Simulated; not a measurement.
This guess for Cd₂SO is about to be relaxed.

```
Cd S O
1.0
     2.07694    1.19912    6.75617
    -2.07694    1.19912    6.75617
     0.00000   -2.39825    6.75617
Cd S O
2 1 1
Direct
  0.11717 0.11717 0.11717
  0.63289 0.63289 0.63289
  0.50043 0.50043 0.50043
  0.99950 0.99950 0.99950
```

The calculation used DFT PBE, scalar-relativistic, plane waves, PAW. Cutoff 420 eV, Gaussian smearing, Γ-centred meshes. Cell and atoms relax first on a coarse mesh, the cell is then made exact in the group found at 0.06 to 0.08 Å, and last on a converged mesh; the steps can't lower the symmetry of their start. No spin polarisation.

A guess keeps its type if space group and coordination stay and the shape of the cell changes little (axis ratios within about 15 %, angles within 6°); the volume may change.

Q: Will the relaxed cell still be of the starting type?

A: It keeps its type. The symmetry stays R3m (No. 160). The volume per atom shrinks by 16.2 %, from 25.2 to 21.1 Å³. The shortest distance goes from 2.39 Å (Cd–O) to 2.21 Å (Cd–O). The ratio c/a of the conventional cell changes by a factor of 1.02. Counting neighbours within 15 % of an atom's shortest distance, the start has Cd 4, O 4, S 4 and the end Cd 4, O 4, S 4.

The zero of energy is the elements' standard structures at the same level (O₂ as a molecule); no fitted shifts are applied.

Q: At what energy does it end?

A: −0.74 eV/atom.

The last run used a 12×12×12 mesh for its 4-atom cell and Gaussian smearing of 0.10 eV. The reference form of S is held partly by dispersion forces, which this level lacks. A structure relaxed within its symmetry needn't be a true minimum. Another cell of the same search, in Pna2_1, lies 74 meV/atom lower, so this cell isn't the stable form at this level.

Wall time of the runs, where recorded: PBE single point (2 runs, 4 atoms), 11 to 12 s each; PBE cell relaxation (3 runs, 4 to 16 atoms), 7.5 s to 5 min each. They ran on one thread of AMD EPYC 9R45 (Zen 5). Launch command: `dft run input.yaml --threads 1 --pin off --max-ram 2560MiB --backend cpu --events-out ev --progress --plain --runs-dir out`. The times give a sense of scale, and aren't a controlled comparison. The hosts were shared, so the times are rough. The program was a development build.
